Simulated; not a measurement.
These are results of DFT PBE, scalar-relativistic, plane waves, PAW, not measurements. All cells share a 420 eV cutoff and Γ-centred k meshes spaced at most about 0.3 Å⁻¹ (about 0.25 or finer for metals, 2π included). Spin is collinear in cells that carry moments; the others ran without spin or lost their moments.

Each guess is relaxed in cell and atoms at zero pressure, on a coarse mesh first where it starts far from rest and then on a converged one. The steps can't lower the symmetry of the start, but it can rise. Energies are static (0 K, no zero-point motion).

Two unrelaxed guesses for Sr₂AlO₃:

A.

```xyz
6
Lattice="3.4665 0.0000 0.0000 -1.7332 3.0021 0.0000 0.0000 0.0000 8.8489" Properties=species:S:1:pos:R:3 pbc="T T T"
Sr    0.0000    2.0014    1.4574
Sr    1.7333    1.0007    7.3915
Al    0.0000    0.0000    4.4244
O     0.0000    2.0014    5.8845
O     1.7333    1.0007    2.9644
O     0.0000    0.0000    0.0000
```

B.

```xyz
6
Lattice="5.1822 0.0000 0.0000 -2.5911 4.4879 0.0000 0.0000 0.0000 4.4393" Properties=species:S:1:pos:R:3 pbc="T T T"
Sr    0.0000    2.9920    0.0000
Sr    2.5911    1.4960    0.0000
Al    0.0000    0.0000    2.2197
O     2.5911    0.0000    2.2197
O    -1.2956    2.2440    2.2197
O     1.2956    2.2440    2.2197
```

Question: Do they relax into the same structure? If not, which is lower?

Answer: No. A ends lower, by 0.68 eV/atom. A: P-3m1 at 15.3 Å³/atom → P-3m1 at 14.0 Å³/atom; B: P6/mmm at 17.2 Å³/atom → P6/mmm at 18.9 Å³/atom. Counting O atoms around Al and Sr (those within 1.25 times the shortest such distance or 1.15 times the sum of covalent radii, 1.27 where that leaves under three; a plus sign parts nearer from farther groups; the shortest distance is added where it exceeds 1.18 times the sum of covalent radii), the end of A has Sr 3+3, Al 6 and the end of B has Sr 6, Al 6 from 3.1 Å. End of A. Conventional cell: a = 3.324 Å, c = 8.804 Å. Around Sr lie 3 O at 2.46 Å, 3 O at 2.70 Å, 6 Sr at 3.32 Å and 3 Al at 3.45 Å; Al is surrounded by 6 O at 2.15 Å, 6 Al at 3.32 Å and 6 Sr at 3.45 Å; O on a site of symmetry 3m is surrounded by 3 Al at 2.15 Å, 3 Sr at 2.70 Å and 3 O at 2.71 Å; 1 more site not described. End of B. Conventional cell: a = 6.141 Å, c = 3.466 Å. Sr has 6 O at 2.48 Å; around Al lie 6 O at 3.07 Å and 2 Al at 3.47 Å (long against the sum of covalent radii); around O lie 4 Sr at 2.48 Å, 4 O at 3.07 Å and 2 Al at 3.07 Å.

Ends held by symmetry can be saddle points. In P-3m1 an odd number of electrons in the primitive cell allows no gap without spin; a larger cell or a magnetic state could open one. A magnetic state wasn't ruled out in cells without spin, among them P-3m1. The magnetic state reached may not be the lowest. Some candidate types were left out of the draw beforehand, so a known form may be missing.
